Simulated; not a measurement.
# Calculated 39K NMR of the central transition for K2HgC4N4

Cell: a COD entry whose atoms were relaxed with PBE, the cell held.

Space group Fd-3m:1 (No. 227); a = 12.7600 Å.

| site | Wyckoff | site symmetry | x | y | z |
| --- | --- | --- | --- | --- | --- |
| K | 16c | .-3m | 0.6250 | 0.6250 | 0.1250 |
| Hg | 8b | -43m | 0.0000 | 0.0000 | 0.5000 |
| C | 32e | .3m | 0.3487 | 0.3487 | 0.8487 |
| N | 32e | .3m | 0.4015 | 0.4015 | 0.9015 |

One atom of each set is listed; the run and its k-mesh use a cell of 22 atoms with edges of 9.02, 9.02, 9.02 Å.

The numbers come from a DFT calculation (r2SCAN, plane waves and PAW, scalar-relativistic, 500 eV cutoff, Γ-centred 5×5×5 k-points, Fermi–Dirac smearing 0.05 eV).

39K has I = 3/2 and Q = 60.30 mb (Pyykkö 2018); at 16.4 T its Larmor frequency is ν₀ = 32.6 MHz. Only the quadrupole interaction is simulated: positions count from each site's isotropic chemical shift, and J coupling is left out, as are shift anisotropy and dipolar coupling, which fast spinning averages.

(1) Simulate the second-order pattern (fast magic-angle spinning, Gaussian broadening 0.6 kHz) of site K (6 N at 2.89 Å).

Results:

(1) The calculation gives C_Q = -3.23 MHz and η = 0.00, so ν_Q = 1.61 MHz and the centre of gravity lies at -244 ppm (-7.97 kHz).

offset (kHz), height and a bar:
```
   -20.79          0 
   -20.30          0 
   -19.81          3 #
   -19.32          4 #
   -18.83          5 #
   -18.35          5 #
   -17.86          5 #
   -17.37          5 #
   -16.88          5 #
   -16.39          5 #
   -15.90          5 ##
   -15.42          5 ##
   -14.93          5 ##
   -14.44          6 ##
   -13.95          6 ##
   -13.46          6 ##
   -12.97         13 ####
   -12.49         65 ####################
   -12.00         72 ######################
   -11.51         50 ###############
   -11.02         42 #############
   -10.53         38 ###########
   -10.05         36 ###########
    -9.56         34 ##########
    -9.07         33 ##########
    -8.58         33 ##########
    -8.09         33 ##########
    -7.60         33 ##########
    -7.12         33 ##########
    -6.63         34 ##########
    -6.14         36 ###########
    -5.65         38 ###########
    -5.16         40 ############
    -4.67         44 #############
    -4.19         51 ###############
    -3.70         65 ####################
    -3.21        100 ##############################
    -2.72         67 ####################
    -2.23          5 ##
    -1.74          0
```

An axis of threefold or higher order runs through K, so V_zz lies along it and η is zero.

The largest force is 0.9 eV/Å, so the atoms aren't at the calculated equilibrium and relaxing them would move these values. The database positions were far from equilibrium, so the relaxed structure may not be the compound's real one.

Hardware: 2 threads of Arm Neoverse V1 (aarch64; 28 cores open to the job, memory cap 5.0 GiB, no GPU), a shared host with a load of 0.9 a core. Wall time 69 s, CPU time 2.3 min, peak memory 2.7 GiB.
